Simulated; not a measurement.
(10−10) slab of wurtzite ZnSe, 25.3 Å thick as cut, bare faces

PAW, plane waves, no spin–orbit coupling unless named; atoms relaxed with PBEsol, the curve by HSE06. The curve holds the local part of the PAW potentials, so its shape inside matter depends on the files.

```
Zn Se
1.0
     0.00000    0.00000    6.53202
     3.97661    0.00000    0.00000
     0.00000   38.25485    0.00000
Zn Se
16 16
Cartesian
  0.0010 7.5569 6.4260
  1.9897 11.0715 6.4950
  0.0015 14.5282 6.5086
  1.9894 17.9755 6.5117
  0.0004 21.4195 6.5124
  1.9887 24.8580 6.5144
  0.0009 28.2826 6.5136
  1.9881 31.1767 0.3678
  1.9884 7.0810 3.6310
  0.0009 9.9750 3.2457
  1.9898 13.3994 3.2466
  0.0015 16.8375 3.2456
  1.9894 20.2818 3.2458
  0.0003 23.7292 3.2441
  1.9885 27.1867 3.2310
  0.0004 30.7007 3.1634
  0.0001 7.6546 2.4130
  1.9893 11.1068 2.4130
  0.0016 14.5426 2.4207
  1.9897 17.9853 2.4231
  0.0010 21.4309 2.4235
  1.9886 24.8801 2.4241
  0.0003 28.3434 2.4287
  1.9888 31.9460 2.5581
  1.9890 6.3114 5.8211
  0.0014 9.9147 5.6928
  1.9898 13.3778 5.6883
  0.0012 16.8267 5.6888
  1.9888 20.2720 5.6893
  0.0004 23.7147 5.6882
  1.9891 27.1507 5.6810
  0.0001 30.6033 5.6816
```

Planar mean of the electrostatic potential energy along the normal, from the vacuum level:

```tsv
z (Å)	v (eV)
0.00	0.00
0.30	0.00
0.75	0.00
1.05	0.00
1.34	0.00
1.64	0.00
2.09	0.00
2.39	0.00
2.69	0.00
2.99	0.00
3.44	0.00
3.74	-0.01
4.03	-0.03
4.33	-0.07
4.78	-0.25
5.08	-0.61
5.38	-1.53
5.68	-3.18
6.13	-4.94
6.43	-6.84
6.72	-9.50
7.02	-12.21
7.47	-12.05
7.77	-10.27
8.07	-7.72
8.37	-5.05
8.82	-2.86
9.12	-4.16
9.41	-6.65
9.71	-8.44
10.16	-10.02
10.46	-11.19
10.76	-10.51
11.06	-9.42
11.51	-7.46
11.81	-5.13
12.10	-3.02
12.40	-3.11
12.85	-6.63
13.15	-8.45
13.45	-9.49
13.90	-11.10
14.20	-10.50
14.50	-9.44
14.79	-8.37
15.24	-5.22
15.54	-3.04
15.84	-3.09
16.14	-5.34
16.59	-8.43
16.89	-9.47
17.18	-10.54
17.48	-11.04
17.93	-9.46
18.23	-8.41
18.53	-6.56
18.83	-3.97
19.28	-3.06
19.58	-5.28
19.87	-7.58
20.17	-9.01
20.62	-10.51
20.92	-11.06
21.22	-9.91
21.52	-9.05
21.97	-6.62
22.27	-4.03
22.56	-2.81
22.86	-3.88
23.31	-7.52
23.61	-8.99
23.91	-9.86
24.21	-11.04
24.66	-9.96
24.96	-9.07
25.25	-7.66
25.70	-4.09
26.00	-2.81
26.30	-3.82
26.60	-6.38
27.05	-8.95
27.35	-9.85
27.65	-11.10
27.94	-10.72
28.39	-9.08
28.69	-7.66
28.99	-5.48
29.29	-3.21
29.74	-3.76
30.04	-6.42
30.33	-8.97
30.63	-11.30
31.08	-12.58
31.38	-11.13
31.68	-8.05
31.98	-5.79
32.43	-3.84
32.73	-2.38
33.02	-0.96
33.32	-0.40
33.77	-0.11
34.07	-0.04
34.37	-0.02
34.67	-0.01
35.12	0.00
35.42	0.00
35.71	0.00
36.01	0.00
36.46	0.00
36.76	0.00
37.06	0.00
37.36	0.00
37.81	0.00
38.11	0.00
```

Problem. How far below the vacuum level do the top filled and the lowest empty level lie, by each functional?

Solution. PBEsol: 5.65 and 4.21 eV (gap 1.44 eV, a 4×6×1 mesh); HSE06: 6.28 and 3.64 eV (gap 2.63 eV, a 3×4×1 mesh). Either level can be a surface state and not a band edge of the crystal.

Wall times with 32 atoms in the input: PBEsol relaxation, 26 s; HSE06 single point, 82 s. They ran on one NVIDIA GB300 GPU, with 8 threads of Arm Neoverse V2. Launch command: `dft run in.yaml --threads 8 --pin off --max-ram 118750MiB --runs-dir r --events-out ev --progress --plain --backend cuda --devices 0,`. This isn't a like-for-like benchmark. The hosts were shared, so the times are rough. The program was a development build.
